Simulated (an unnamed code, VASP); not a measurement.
# Cross-check of In2O3 (Ia-3) between VASP and the unnamed code, part 2 of 2

Aim: how closely do two programs agree when they are given the same cell, functional and k mesh? The structure shown is the end of the unnamed-code relaxation below.

VASP 6.6.1 and the unnamed code.

So far: The starting structure; the unnamed code: relaxation, PBEsol.

## (3) VASP: single point, PBEsol

Level of this step: PBEsol; plane waves and PAW (In_d, O) (VASP).

The same cell, functional and mesh now go to VASP, with its own data sets.

Lines of VASP's logs that name or quote its potential files are left out.

File INCAR:

```
SYSTEM = In2O3
PREC = Accurate
ENCUT = 600
EDIFF = 1E-06
NELM = 120
ISMEAR = 0
SIGMA = 0.01
LREAL = Auto
ALGO = Normal
GGA = PS
NBANDS = 204
LORBIT = 11
LWAVE = .FALSE.
LCHARG = .FALSE.
ISIF = 2
LASPH = .TRUE.
GGA_COMPAT = .FALSE.
EFERMI = MIDGAP
KPAR = 4
```

File POSCAR:

```
In2O3
1.0
   -5.0807191000      5.0807191000      5.0807191000
    5.0807191000     -5.0807191000      5.0807191000
    5.0807191000      5.0807191000     -5.0807191000
In O
16 24
Direct
    0.5000000000      0.5000000000      0.5000000000
    0.2500000000      0.7160077000      0.4660077000
    0.7500000000      0.7839923000      0.0339923000
    0.4660077000      0.2500000000      0.7160077000
    0.0339923000      0.7500000000      0.7839923000
    0.7160077000      0.4660077000      0.2500000000
    0.7839923000      0.0339923000      0.7500000000
    0.7500000000      0.2839923000      0.5339923000
    0.5339923000      0.7500000000      0.2839923000
    0.2839923000      0.5339923000      0.7500000000
    0.9660077000      0.2500000000      0.2160077000
    0.2500000000      0.2160077000      0.9660077000
    0.5000000000      1.0000000000      1.0000000000
    0.2160077000      0.9660077000      0.2500000000
    1.0000000000      0.5000000000      1.0000000000
    1.0000000000      1.0000000000      0.5000000000
    0.5366708000      0.7721591000      0.5445309000
    0.7276282000      0.9921399000      0.9554691000
    0.7723718000      0.7278409000      0.2645117000
    0.5445309000      0.5366708000      0.7721591000
    0.9554691000      0.7276282000      0.9921399000
    0.2645117000      0.7723718000      0.7278409000
    0.7721591000      0.5445309000      0.5366708000
    0.9921399000      0.9554691000      0.7276282000
    0.7278409000      0.2645117000      0.7723718000
    0.4633292000      0.2278409000      0.4554691000
    0.4554691000      0.4633292000      0.2278409000
    0.2278409000      0.4554691000      0.4633292000
    0.9633292000      0.5078601000      0.2354883000
    0.4921399000      0.7645117000      0.0366708000
    0.5078601000      0.2354883000      0.9633292000
    0.7645117000      0.0366708000      0.4921399000
    0.2723718000      0.0078601000      0.0445309000
    0.7354883000      0.2276282000      0.2721591000
    0.2354883000      0.9633292000      0.5078601000
    0.0366708000      0.4921399000      0.7645117000
    0.0445309000      0.2723718000      0.0078601000
    0.2721591000      0.7354883000      0.2276282000
    0.2276282000      0.2721591000      0.7354883000
    0.0078601000      0.0445309000      0.2723718000
```

File KPOINTS:

```
Automatic mesh
0
Gamma
4 4 4
0 0 0
```

Potentials, in the order of the species: In_d and O (PBE family, release 64).

Command:

```sh
$ mpirun -np 4 vasp_std
```

Numbers of over 12 decimals in the logs are rounded to 6 here.

The log of the run:

```text
[banner, memory and clock lines left out]
running    4 mpi-ranks, on    1 nodes
[...]
|                                                                             |
|               ----> ADVICE to this user running VASP <----                  |
|                                                                             |
|     You enforced a specific xc type in the INCAR file but a different       |
|     [... a line on the potential file left out ...]
|     I HOPE YOU KNOW WHAT YOU ARE DOING!                                     |
|                                                                             |

 LDA part: xc-table for (Slater+PW92), standard interpolation
 POSCAR, INCAR and KPOINTS ok, starting setup
[...]
entering main loop
       N       E                     dE             d eps       ncg     rms          rms(c)
DAV:   1     0.684068770128E+04    0.68407E+04   -0.15919E+05  3264   0.271E+03
DAV:   2     0.171229917093E+04   -0.51284E+04   -0.49627E+04  3264   0.825E+02
DAV:   3     0.389125450487E+02   -0.16734E+04   -0.15653E+04  3320   0.369E+02
DAV:   4    -0.261728229589E+03   -0.30064E+03   -0.29186E+03  4408   0.150E+02
[...]
DAV:  13    -0.238655933048E+03   -0.20625E-05   -0.19423E-04  5072   0.728E-02    0.118E-02
DAV:  14    -0.238655938094E+03   -0.50453E-05   -0.18483E-05  4032   0.174E-02    0.612E-03
DAV:  15    -0.238655938443E+03   -0.34976E-06   -0.43207E-06  3144   0.100E-02
   1 F= -.23865594E+03 E0= -.23865594E+03  d E =0.000000E+00
```

Parts of OUTCAR (step 3):

```text
  Total        1.4003687      1.4003687      1.4003687     -0.0000000     -0.0000000      0.0000000
  in kB        4.2767852      4.2767852      4.2767852     -0.0000000     -0.0000000      0.0000000
  external PRESSURE =       4.2767852 kB  Pullay stress =       0.0000000 kB

 POSITION                                       TOTAL-FORCE (eV/Angst)
 -----------------------------------------------------------------------------------
      2.54036      2.54036      2.54036         0.000000     -0.000000      0.000000
      4.73531      0.00000      2.54036        -0.004383     -0.000000      0.000000
      0.34541      0.00000      7.62108         0.004383     -0.000000      0.000000
      2.54036      4.73531      0.00000         0.000000     -0.004383      0.000000
      7.62108      0.34541      0.00000         0.000000      0.004383      0.000000
      0.00000      2.54036      4.73531         0.000000     -0.000000     -0.004383
      0.00000      7.62108      0.34541         0.000000     -0.000000      0.004383
      0.34541      5.08072      2.54036         0.004383     -0.000000      0.000000
      2.54036      0.34541      5.08072         0.000000      0.004383      0.000000
      5.08072      2.54036      0.34541         0.000000     -0.000000      0.004383
     -2.54036      4.73531      5.08072         0.000000     -0.004383      0.000000
      4.73531      5.08072     -2.54036        -0.004383     -0.000000      0.000000
     -2.54036      2.54036      2.54036         0.000000     -0.000000      0.000000
      5.08072     -2.54036      4.73531         0.000000     -0.000000     -0.004383
[...]
-----------------------------------------------------------------------------------
    total drift:                                0.000000      0.000000     -0.000000

  FREE ENERGIE OF THE ION-ELECTRON SYSTEM (eV)
  ---------------------------------------------------
  free  energy   TOTEN  =      -238.6559384433 eV

  energy  without entropy=     -238.6559384433  energy(sigma->0) =     -238.65593844

[... 2 further parts left out ...]
[key lines of the parts left out:]
E-fermi :   5.7416
```

The run ends at a pressure of 0.43 GPa, with forces up to 0.0088 eV/Å.

## (4) Differences

Known differences besides the potentials themselves: fixed occupations in the unnamed code, narrow Gaussian smearing in VASP; the cutoff is 420 eV in the unnamed code and 600 eV in VASP (PREC = Accurate, projectors in real space); the unnamed code makes its cores anew for this functional, VASP keeps those of its PBE data sets; the unnamed code's pressure holds a Pulay correction, VASP's none. Total energies have different zeros and are not compared.

The two programs side by side:

```
              quantity  unnamed  VASP  difference
        pressure (GPa)    0.02   0.43       -0.41
gap on the k mesh (eV)   1.040  1.033      +0.007
```

The largest component of a force difference here is 7 meV/Å. A gap on the mesh is an upper bound, since the band edges may lie between its points.

## (5) What came out

| Item | Value |
| --- | --- |
| difference in gap on the k mesh (single point, PBEsol) | 0.0069 eV |

The difference in gap on the k mesh is 0.0069 eV (single point, PBEsol), within the 0.08 eV picked in this series as the mark of a large difference. How closely two codes agree says nothing of how well the functional describes the real material.

[Lines on the potential files, build, host, timing and source positions are cut from VASP's logs without a mark.]

[Logs are printed without paths, hosts, clocks, repeated set-up lines and the standing remarks that a program may print on its own settings, such as how far it seeks lower states.]

[Hosts, paths, dates, database ids (printed as entryN), source tags and the programs' standing remarks are cut or masked in the printed files.]

[VASP runs that did not converge can be left out without a line of their own.]
